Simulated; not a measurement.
All numbers below come from DFT PBE, scalar-relativistic, plane waves, PAW. Settings: cutoff 420 eV, Γ-centred meshes spaced at most about 0.3 Å⁻¹, and about 0.25 Å⁻¹ or finer for metals (2π included), Gaussian smearing. No spin polarisation.

Temperature and zero-point effects are left out.

Question: Which of these relaxed structures of Ta2Al5 is the lowest in energy?
A.

```xyz
7
Lattice="4.5373 -2.5225 0.0000 4.5373 2.5225 0.0000 -0.6071 0.0000 5.0855" Properties=species:S:1:pos:R:3 pbc="T T T"
Ta    5.8895    0.0000    0.4566
Ta    2.5781    0.0000    4.6289
Al    4.2338   -1.2303    2.5427
Al    4.2338    1.2303    2.5427
Al    1.9056    0.0000    1.8932
Al    6.5619    0.0000    3.1922
Al    0.0000    0.0000    0.0000
```

B.

```xyz
7
Lattice="6.8663 0.0000 0.0000 0.0000 2.8471 0.0000 -3.3065 0.0000 6.0872" Properties=species:S:1:pos:R:3 pbc="T T T"
Ta    3.6829    1.4236    1.4588
Ta   -0.1231    1.4236    4.6284
Al    4.2802    0.0000    3.9551
Al   -0.7204    0.0000    2.1322
Al    1.4310    0.0000    0.3700
Al    2.1288    0.0000    5.7172
Al    1.7799    0.0000    3.0436
```

Answer: B. The other, A, lies 128 meV/atom higher. Forms: B P2/m; A C2/m. Counting all near atoms (those within 1.25 times the shortest distance at each site; a plus sign parts nearer from farther groups; a slash parts the counts of unlike sites): B has Ta 13, Al 10; A has Ta 12, Al 10/11/10+2. Origin: A, invented; B, invented, then shaken at random and relaxed again. The lowest form computed isn't among them: it has Ta and Al ordered on fcc sites, space group C2/m (No. 12), 16.3 Å³/atom and lies 47 meV/atom below the best shown.

These runs have no spin–orbit coupling, which can matter for Ta. Cells relaxed within their symmetry can be saddle points. Some candidate types were left out of the draw beforehand, so a known form may be missing.
